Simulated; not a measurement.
**Formation energy of rocksalt-structured YSe**

The computed numbers are results of PBE, scalar-relativistic (no spin polarisation) in a plane-wave PAW code at 420 eV, Γ-centred 10×10×10 mesh, 0.05 eV Gaussian smearing; PAW files: the program's generated set soft_2.

The start was a prototype's sites filled with these elements; the Crystallography Open Database holds the compound in this structure.

The structure is cubic, space group Fm-3m (No. 225). Conventional cell: a = 5.770 Å, b = 5.770 Å, c = 5.770 Å, α = 90.00°, β = 90.00°, γ = 90.00°. Around Y (site symmetry m-3m) lie 6 Se at 2.88 Å. Se (site symmetry m-3m) has 6 Y at 2.88 Å as nearest neighbours. (Shells end 15 % past the nearest neighbour.)

The elements were computed in their standard states with the same datasets, cutoff and functional. Absolute energies hang on the potentials; compare differences alone.

Energy of the relaxed cell (2 atoms, smearing extrapolated to zero): -9321.302 eV. Elements, in eV/atom: Y -3848.670, Se -5469.079.

Problem. What is the formation energy?

Solution. [-9321.302 − (1 × -3848.670 + 1 × -5469.079)] / 2 = -1.78 eV/atom, or -171 kJ per mole of atoms.

The value is for 0 K, without zero-point energy. Uncorrected semilocal values for oxides, chalcogenides and halides often miss by tenths of an eV an atom. A negative value shows stability against the elements alone, not against other compounds or structures.

The calculation's cell holds 27 valence electrons, an odd number. Without magnetic order each band takes two, so one stays part-filled and the crystal must be a metal. (Only strong correlation, outside this picture, could make a Mott insulator of it.) A formal count (Y³⁺, Se²⁻) leaves 1 electron a formula unit beyond the anions' closed shells. It goes into the bands above the anion p states, which fits the metal found.

Spin polarisation wasn't tried. The relaxed cell is 4 % larger in volume than the cell of this structure in the Crystallography Open Database (23.19 Å³/atom, 1987).

Timing: the PBE single point behind this (2 atoms in its input) needed 14 s on 2 threads of Intel Xeon at 2.7 GHz, with a peak memory of 0.39 GiB. Launch command: `dft run input.yaml --threads 2 --pin off --max-ram 2662MiB --backend cpu --events-out ev --progress --plain --runs-dir out`. The host was shared, and the program was a development build.
